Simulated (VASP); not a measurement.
**CaO: work function with PBE**

Slab: CaO, a slab with vacuum.

```
Ca O
1.0
     3.42093    0.00000    0.00000
     0.00000    4.83792    0.00000
     0.00000    0.00000   20.84181
Ca O
5 5
Direct
  0.00000 0.00000 0.34111
  0.50000 0.50000 0.41489
  0.00000 0.00000 0.50000
  0.50000 0.50000 0.58511
  0.00000 0.00000 0.65889
  0.00000 0.50000 0.34211
  0.50000 0.00000 0.41459
  0.00000 0.50000 0.50000
  0.50000 0.00000 0.58541
  0.00000 0.50000 0.65789
```

The cell was built by a generator and needn't be a form met in nature.

- Program: VASP 6.6.1
- Task: work function
- Functional: PBE
- Potentials or basis: VASP PAW PBE potentials, release 64 (Ca_sv, O)
- Cutoff: 520 eV
- k mesh: 8 × 5 × 1
- Occupations: gaussian, width 0.03 eV
- Spin: no spin polarisation
- Dipole correction: yes
- Further INCAR settings: ALGO = Normal; EDIFF = 1e-06

```json
{
 "Largest force": "0.006 eV/Å",
 "Band gap on the k mesh": "1.98 eV, direct",
 "Ionisation potential of the upper face": "3.51 eV"
}
```

Forces in eV/Å, atoms in the order of the input:
```
Ca   0.000  0.000  0.006
Ca   0.000  0.000  0.000
Ca   0.000  0.000  0.000
Ca   0.000  0.000  0.000
Ca   0.000  0.000 -0.006
O    0.000  0.000 -0.004
O    0.000  0.000 -0.004
O    0.000  0.000  0.000
O    0.000  0.000  0.004
O    0.000  0.000  0.004
```

Levels at points of the mesh, in eV from the valence-band top:
| k point | band 37 | band 38 | band 39 | band 40 | band 41 | band 42 | band 43 | band 44 |
| --- | --- | --- | --- | --- | --- | --- | --- | --- |
| (0.00, 0.00, 0.00) | -0.53 | -0.39 | -0.21 | 0.00 | 1.98 | 2.18 | 3.04 | 3.61 |
| (0.50, 0.00, 0.00) | -0.64 | -0.51 | -0.40 | -0.38 | 3.18 | 3.41 | 3.81 | 3.83 |

Run time: 69 s on 4 MPI ranks on Intel(R) Xeon(R) 6975P-C (Granite Rapids), on a shared host, peak memory 0.52 GiB a rank.

As with any semilocal functional, this PBE gap is likely too small.
